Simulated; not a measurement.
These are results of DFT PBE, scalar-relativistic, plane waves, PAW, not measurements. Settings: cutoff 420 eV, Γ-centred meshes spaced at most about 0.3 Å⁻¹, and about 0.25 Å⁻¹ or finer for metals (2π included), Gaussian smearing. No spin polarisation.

All energies are static (0 K, no zero-point motion).

Two forms of InGa3N4 were relaxed alike.

A.

```yaml
crystal:
  lattice:
    - [4.67336, 0.00000, 0.00000]
    - [0.00000, 4.67336, 0.00000]
    - [0.00000, 0.00000, 4.67336]
  atoms:
    - { symbol: In, position: [0.50000, 0.50000, 0.50000] }
    - { symbol: Ga, position: [0.50000, 0.00000, 0.00000] }
    - { symbol: Ga, position: [0.00000, 0.00000, 0.50000] }
    - { symbol: Ga, position: [0.00000, 0.50000, 0.00000] }
    - { symbol: N, position: [0.76415, 0.23585, 0.76415] }
    - { symbol: N, position: [0.76415, 0.76415, 0.23585] }
    - { symbol: N, position: [0.23585, 0.23585, 0.23585] }
    - { symbol: N, position: [0.23585, 0.76415, 0.76415] }
```

B.

```yaml
crystal:
  lattice:
    - [3.12602, 0.00000, 0.00000]
    - [0.00000, 3.12602, 0.00000]
    - [0.00000, 0.00000, 8.75978]
  atoms:
    - { symbol: In, position: [0.50000, 0.50000, 0.50000] }
    - { symbol: Ga, position: [0.00000, 0.00000, 0.23537] }
    - { symbol: Ga, position: [0.00000, 0.00000, 0.76463] }
    - { symbol: Ga, position: [0.50000, 0.50000, 0.00000] }
    - { symbol: N, position: [0.00000, 0.00000, 0.00000] }
    - { symbol: N, position: [0.50000, 0.50000, 0.23408] }
    - { symbol: N, position: [0.00000, 0.00000, 0.50000] }
    - { symbol: N, position: [0.50000, 0.50000, 0.76592] }
```

Question: Which is lower in energy, and by how much?

Answer: A is lower, by 0.43 eV/atom. A has In and Ga ordered on zinc blende sites, space group P-43m (No. 215), 12.8 Å³/atom and a gap of 0.84 eV on its mesh; B has In and Ga ordered on rock salt sites, space group P4/mmm (No. 123), 10.7 Å³/atom and no gap. Counting N atoms around Ga and In (those within 1.25 times the shortest such distance or 1.15 times the sum of covalent radii), A has In 4, Ga 4 and B has In 6, Ga 6. The lower one is the more open, so pressure narrows the difference. Both come from invented guesses. Shaken at random and relaxed again, A came back.

Kohn–Sham gaps at this level usually fall short of measured ones. The zero gap of P4/mmm may come from the functional, which often closes small gaps. Cells without such a test can be saddle points.
